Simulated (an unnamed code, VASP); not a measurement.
## Os (an interface model): VASP beside the unnamed code

```
CELL_PARAMETERS angstrom
2.75172 0.00000 0.00000
-1.37586 2.38306 0.00000
0.00000 0.00000 8.79655
ATOMIC_POSITIONS crystal
Os 0.00000 0.00000 0.00000
Os 0.33333 0.66667 0.25000
Os 0.66667 0.33333 0.50000
Os 0.33333 0.66667 0.75000
```

Alike in both runs: functional PBE; k mesh 21 × 21 × 9; occupations methfessel-paxton of order 1, width 0.1 eV; no spin polarisation.

The unnamed code relaxed the structure, and its values are those at the end. VASP's run is a single point on that final structure, the one shown.

```csv
,VASP,unnamed code
version,VASP 6.6.1,unnamed code
potentials or method,"VASP PAW PBE potentials, release 64 (Os)","scalar-relativistic, plane waves, PAW"
plane-wave cutoff (eV),520,420
valence electrons in the cell,32,64
```

VASP gave:

| Property | Result |
| --- | --- |
| gap on the k mesh at the Fermi level (eV) | none |
| pressure (GPa) | -2.7 |

**Question.** Estimate the unnamed code's values.

**Answer.** gap on the k mesh at the Fermi level (eV): none; pressure (GPa): -2.6.

A gap of «none» marks a metal or a gap that the smearing closes. The two sets of potentials don't hold the same shells in valence. The unnamed code warned: «structure_snapped_to_symmetry».

Spin-orbit coupling is left out, which matters for the levels of Os.

Cost of the runs:

|  | VASP | unnamed code |
| --- | --- | --- |
| wall time | not given | 28 s |
| run on | 1 core | 4 threads |
| processor | Intel Xeon 6975P-C (Granite Rapids) | AMD EPYC 7R43 (Zen 3) |
| launch command | `mpirun -np 1 vasp_std > vasp.out` | `dft run input.yaml --threads 4 --pin off --max-ram 10240MiB --backend cpu --events-out ev --progress --plain --runs-dir out` |

Each run was timed once on a host shared with other jobs, which can slow it. The unnamed code's time covers its whole relaxation, of 5 steps. The unnamed code was a development build.
